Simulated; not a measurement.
Zn4S3O: relaxed-ion elastic tensor

Level of theory: DFT PBE, scalar-relativistic, plane waves, PAW. Cutoff 420 eV, 8×8×4 k-points (Γ-centred), fixed occupations. No spin polarisation.

Equilibrium structure at this level:
```
CELL_PARAMETERS angstrom
3.73200 0.00000 0.00000
0.00000 3.73200 0.00000
0.00000 0.00000 10.26789
ATOMIC_POSITIONS crystal
Zn 0.50000 0.00000 0.59091
Zn 0.00000 0.50000 0.86284
Zn 0.50000 0.00000 0.13716
Zn 0.00000 0.50000 0.40909
S 0.00000 0.00000 0.72662
S 0.50000 0.50000 0.00000
S 0.00000 0.00000 0.27338
O 0.50000 0.50000 0.50000
```

The structure comes from a generated guess, relaxed at this level; another structure or a mixture of phases may lie lower.

Question: Give the relaxed-ion elastic constants (GPa, Voigt order xx yy zz yz xz xy, on the Cartesian axes of the cell above).

Answer:
C11 = 139.1, C12 = 41.3, C13 = 65.1, C22 = 139.1, C23 = 65.1, C33 = 98.4, C44 = 45.7, C55 = 45.7, C66 = 23.4 GPa; the others vanish.

Question: Is the crystal stable against homogeneous strain?

Answer: Yes: the least eigenvalue of the tensor is 23.4 GPa.

Question: And the moduli of a polycrystal (Hill averages)?

Answer: B = 80 GPa, G = 34 GPa, E = 89 GPa, ν = 0.31.

Run time: the PBE elastic-constant run behind this (8 atoms in its input) took 12 min of wall time on one thread of AMD EPYC 9R45 (Zen 5), with a peak memory of 0.96 GiB. The command was `dft run input.yaml --threads 1 --pin off --max-ram 2560MiB --backend cpu --events-out ev --progress --plain --runs-dir out`. The host was shared with other jobs. The program was a development build.
